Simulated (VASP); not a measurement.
Input of a VASP 6.6.1 run:

File INCAR:

```
SYSTEM = In2TeAuS3
  PREC = Accurate
  ENCUT = 520
  EDIFF = 1E-7
  ISMEAR = -1
  SIGMA = 0.1
  LREAL = .FALSE.
  LASPH = .TRUE.
  NELM = 100
  ALGO = Fast
  ISIF = 2
  LWAVE = .FALSE.
  LCHARG = .FALSE.
  GGA = PE
  NBANDS = 74
```

KPOINTS

```
regular mesh
0
G
  5 5 1
  0 0 0
```

Contents of POSCAR:

```
In2TeAuS3
1.0
   -4.0855470000     -0.0361940000     -0.0566700000
   -2.0114250000      3.6006060000     -0.1090230000
   -0.3329400000      0.5473830000    -24.2746890000
S In Au Te
6 4 2 2
Direct
    0.5907240000      0.3134260000      0.7507940000
    0.9455430000      0.6625660000      0.3906860000
    0.2589400000      0.9875000000      0.8946350000
    0.6187270000      0.3203230000      0.5359750000
    0.9445390000      0.6711630000      0.8188600000
    0.2681880000      0.9864290000      0.4640950000
    0.5935390000      0.3261280000      0.9413670000
    0.9293530000      0.6563030000      0.5837870000
    0.2578380000      0.9921040000      0.7053900000
    0.6014990000      0.3239180000      0.3444580000
    0.9728260000      0.0039010000      0.0437750000
    0.9692930000      0.0286900000      0.1761510000
    0.6281100000      0.6923570000      0.2443080000
    0.2993910000      0.3488940000      0.1094750000
```

Potentials or basis: VASP PAW PBE potentials, release 64 (S, In_d, Au, Te).

Launch:

```sh
$ cat potpaw_PBE.64/S/POTCAR potpaw_PBE.64/In_d/POTCAR potpaw_PBE.64/Au/POTCAR potpaw_PBE.64/Te/POTCAR > POTCAR
$ mpirun -np 1 vasp_std > vasp.out
```

Task: What does it give for the pressure?

Result: -1.2 GPa.

Task: Predict the largest force.

Result: 0.835 eV/Å.

Task: Estimate the band gap on the k mesh.

Result: None (metal or under the smearing width).

Stress tensor (GPa, compression positive):
```
-0.34 -0.33 -0.53
-0.33 -1.35 -0.03
-0.53 -0.03 -1.93
```

The run has no spin-orbit coupling, so splittings on Au, Te are missing.

The PBE single point behind this (14 atoms in its input) took 12 min of wall time on one MPI rank of Intel Xeon Platinum 8488C (Sapphire Rapids). The host was shared, so the time is rough.
